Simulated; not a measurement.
## Equation of state of CrSe

```cif
data_structure
_symmetry_space_group_name_H-M 'F-43m'
_symmetry_Int_Tables_number 216
_cell_length_a 5.8078
_cell_length_b 5.8078
_cell_length_c 5.8078
_cell_angle_alpha 90.000
_cell_angle_beta 90.000
_cell_angle_gamma 90.000
_cell_volume 195.90
loop_
_atom_site_label
_atom_site_type_symbol
_atom_site_symmetry_multiplicity
_atom_site_Wyckoff_symbol
_atom_site_fract_x
_atom_site_fract_y
_atom_site_fract_z
_atom_site_occupancy
Cr1 Cr 4 a 0.00000 0.00000 0.00000 1
Se1 Se 4 d 0.25000 0.25000 0.75000 1
```

The runs use the primitive cell with vectors (0.000, 2.904, 2.904), (2.904, 0.000, 2.904), (2.904, 2.904, 0.000) Å, to which the k mesh refers.

The structure comes from a relaxation in the same program, started in the zincblende type, and has space group F-43m. Whether it is a known phase or the ground state wasn't checked.

The magnetic state is the one reached from the start moments; no search over orders was made, so it needn't be the ground state.

All numbers are computed: DFT, PBE, all-electron LAPW, scalar-relativistic; DFT, PBE, PAW with the program's default frozen-core files, scalar-relativistic.

For LAPW: a Γ-centred 10×10×10 k mesh, Fermi–Dirac smearing of 0.08 eV, basis error target 0.25 meV/atom, spin-polarised from start moments Cr1 3 μB. PAW takes a cutoff of 420 eV at this cell. The runs share mesh, smearing and spin set-up. Plane-wave (PAW) pressures include the program's estimate of the Pulay term.

The cell above is scaled evenly, with fractional coordinates and shape held.

```tsv
V/V(cell)	V (Å³/atom)	P, LAPW (GPa)	P, PAW (GPa)	moment, LAPW (μB)
0.9500	23.263	3.34	3.34	4.00
0.9750	23.875	1.56	1.56	4.00
1.0000	24.488	0.01	0.01	4.00
1.0250	25.100	-1.34	-1.34	4.00
1.0500	25.712	-2.52	-2.52	4.00
```

Problem. What do Birch–Murnaghan fits to the pressures give?

Solution. LAPW: V0 = 24.49 Å³/atom, B0 = 58 GPa, B0′ = 4.5; PAW: V0 = 24.49 Å³/atom, B0 = 58 GPa, B0′ = 4.5.

PAW's V0 lies 0.00 % from the all-electron value and its B0 -0.1 %. Symmetry fixes shape and coordinates here, so this is the relaxed modulus.

Cost: 10 timed runs behind this (inputs of 2 atoms) took 14 s to 1.9 min of wall time each (median 63 s), on one thread of Arm Neoverse V1. Launch command: `dft run input.yaml --threads 1 --pin off --max-ram 3072MiB --backend cpu --events-out ev --progress --plain --runs-dir out`. The hosts were shared with other jobs. The program was a development build.
